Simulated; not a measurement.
A relaxation of cell and atoms of BaO, h-MgO type with a plane-wave code, at the level PBE. The starting cell was estimated from covalent radii.

Input file:
```yaml
crystal:
  lattice:
    - [4.4655345075, 0.0, 0.0]
    - [-2.2327672538, 3.867266325, 0.0]
    - [0.0, 0.0, 5.5816215]
  atoms:
    - { symbol: Ba, position: [0.3333333333, 0.6666666667, 0.25] }
    - { symbol: Ba, position: [0.6666666667, 0.3333333333, 0.75] }
    - { symbol: O, position: [0.6666666667, 0.3333333333, 0.25] }
    - { symbol: O, position: [0.3333333333, 0.6666666667, 0.75] }
kpoints:
  mp_grid: { grid: [6, 6, 4] }
hamiltonian:
  xc: pbe
scf:
  occupations: { method: fermi_dirac, width: 0.02 }
relax:
  f_tol: 0.005
  cell: {}
```

Command: `dft run input.yaml --threads 2 --pin off --max-ram 2211MiB --backend cpu --events-out ev --progress --plain --runs-dir out`.

Main lines of the log:
```
Pseudopotential: Ba, paw, valence charge 10, recommended cutoff 420 eV (normal)
Pseudopotential: O, paw, valence charge 6, recommended cutoff 420 eV (normal)
Functional definition: PBE
Crystal: 4 atoms, lattice volume = 96.391 Å³
Basis set: ecut = 420 eV, 1873 PW (Γ)
Bands: 20, of which v1, the nominal top of the filled ones, is band 16 counted from 1 (15 counted from 0)
Symmetry: 24 space group operations
Space group: P63/mmc (ITA 194)
k-points: 21 of 144
preconditioner: auto → Resta (q_TF=auto, 2.270 Å⁻¹)  ε∞=3.8  [insulator: Δε(μ)=2.307 eV  σ=0.020 eV  ℏωp=20.0 eV]
relax step 1: F+E_penalty+E_count = -13039.02599824 eV  P = +2.779 GPa  Ω = 96.391 Å³
relax step 2: F+E_penalty+E_count = -13038.96052727 eV  P = -3.615 GPa  Ω = 107.617 Å³  (rejected)
relax step 3: F+E_penalty+E_count = -13039.05474949 eV  P = -0.228 GPa  Ω = 100.945 Å³
relax step 4: F+E_penalty+E_count = -13039.05593811 eV  P = -0.024 GPa  Ω = 100.598 Å³
relax step 5: F+E_penalty+E_count = -13039.05625608 eV  P = +0.004 GPa  Ω = 100.551 Å³
relax step 6: F+E_penalty+E_count = -13039.06446554 eV  P = +0.140 GPa  Ω = 100.551 Å³  (SCF on a basis re-selected at this cell)
relax step 7: F+E_penalty+E_count = -13039.06424518 eV  P = +0.009 GPa  Ω = 100.780 Å³
relax step 8: F+E_penalty+E_count = -13039.06460048 eV  P = +0.012 GPa  Ω = 100.780 Å³  (SCF on a basis re-selected at this cell)
Free energy (F): -13039.064600 eV
Fermi energy:    7.845797 eV
--- Stress (GPa, compression-positive) ---
        0.015289       0.000000       0.000000
        0.000000       0.015289       0.000000
        0.000000       0.000000       0.005615
  P = ⅓ Tr σ = 0.0121 GPa (0.121 kbar)
--- Relaxed structure (6 steps of the walk, 5 accepted, 2 SCFs on fresh bases) ---
  F+E_penalty+E_count = -13039.06460048 eV
  cell:  # Å, volume = 100.7802 Å³
    - [4.549897, 0.000000, 0.000000]
    - [-2.274948, 3.940326, 0.000000]
    - [0.000000, 0.000000, 5.621360]
  atoms:
    - { symbol: Ba, position: [0.333333, 0.666667, 0.250000] }
    - { symbol: Ba, position: [0.666667, 0.333333, 0.750000] }
    - { symbol: O, position: [0.666667, 0.333333, 0.250000] }
    - { symbol: O, position: [0.333333, 0.666667, 0.750000] }
```

In 6 steps the volume changed by +4.6 %; between the first SCF and the last, each on a basis chosen for its cell, the energy fell by 9.7 meV an atom. Final cell: space group P6_3/mmc (No. 194), hexagonal; conventional cell a = 4.550 Å, c = 5.621 Å, 25.20 Å³ an atom. Around Ba lie 5 O at 2.63–2.81 Å; around O lie 5 Ba at 2.63–2.81 Å.

The structure was generated, not taken from experiment, and needn't be the ground state; spin polarisation is off.

Wall times with 4 atoms in the input: PBE band structure, 13 s; PBE relaxation, 35 s. They ran on 2 threads (processor not recorded). This isn't a like-for-like benchmark. The program was a development build.
